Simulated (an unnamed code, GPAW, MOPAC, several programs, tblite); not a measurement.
## Many methods on one cell: ZrOSe (Janus 1T monolayer)

ZrOSe (Janus 1T monolayer), relaxed with r2SCAN in the unnamed code, was computed with several methods. In-plane lattice: a = 3.486 Å, b = 3.486 Å, γ = 120.0°; thickness between the outer nuclei 2.53 Å. Zr has 3 O at 2.16 Å and 3 Se at 2.67 Å; O has 3 Zr at 2.16 Å; Se has 3 Zr at 2.67 Å. The structure was generated, not taken from experiment, and needn't be the ground state; spin polarisation is off.

```cif
data_structure
_symmetry_space_group_name_H-M 'P 1'
_symmetry_Int_Tables_number 1
_cell_length_a 3.4862
_cell_length_b 3.4862
_cell_length_c 30.0484
_cell_angle_alpha 90.000
_cell_angle_beta 90.000
_cell_angle_gamma 120.000
_cell_volume 316.27
loop_
_atom_site_label
_atom_site_type_symbol
_atom_site_fract_x
_atom_site_fract_y
_atom_site_fract_z
_atom_site_occupancy
Zr1 Zr 0.00000 0.00000 0.31021 1
O1 O 0.33333 0.66667 0.33629 1
Se1 Se 0.66667 0.33333 0.25205 1
```
The sheet repeats along a and b alone.

Gaps and times are for a single point on this cell. Times are rough, from shared hosts (Arm Neoverse V2), and each method has its own mesh and cell size. PM7 (MOPAC): levels, charges or heat of formation failed a check of plausibility, so no values are given. PM6 (MOPAC), PM7 (MOPAC), GFN1-xTB (tblite), GFN2-xTB (tblite) treat a cluster of cells at its zone centre, which samples few k points: where these miss a band edge, the gap comes out too large for that reason alone. Gaps from k meshes are read at a limited set of points (mesh, symmetry points, PBE's band edges), so each method's own least gap may be somewhat smaller. xTB and the PM methods were fitted mostly to molecules, and can miss a solid's gap by electronvolts. Minimal bases can be far off for gaps. GLLB-SC's gap includes the derivative discontinuity. d marks a direct gap, i an indirect one (no mark: not told apart), a dash a value that wasn't computed or didn't pass its checks.

```
                              method              kind  gap (eV)  atoms computed  processor time
                   GFN1-xTB (tblite)     tight binding      0.42              27
                   GFN2-xTB (tblite)     tight binding      0.44              27
                         PM6 (MOPAC)    semi-empirical      4.11              27
light PBE (260 eV and a coarse mesh)  light plane-wave    1.07 i               3           3.6 s
                         PM7 (MOPAC)    semi-empirical         –              27
              PBE/single zeta (GPAW)       small basis    1.07 i               3
                                 PBE         semilocal    1.08 i               3            16 s
                              r2SCAN         semilocal    1.38 i               3            38 s
                      GLLB-SC (GPAW)   model potential      2.07               3
```

Against r2SCAN (1.38 eV) and with closed or daggered gaps left aside, the nearest gap at the points sampled is that of PBE (-0.30 eV) and the farthest that of PM6 (MOPAC) (+2.73 eV). r2SCAN is only a yardstick of convenience: semilocal gaps usually lie below measured ones, which GLLB-SC and hybrids aim to mend.

The runs are scalar-relativistic, without spin-orbit coupling.
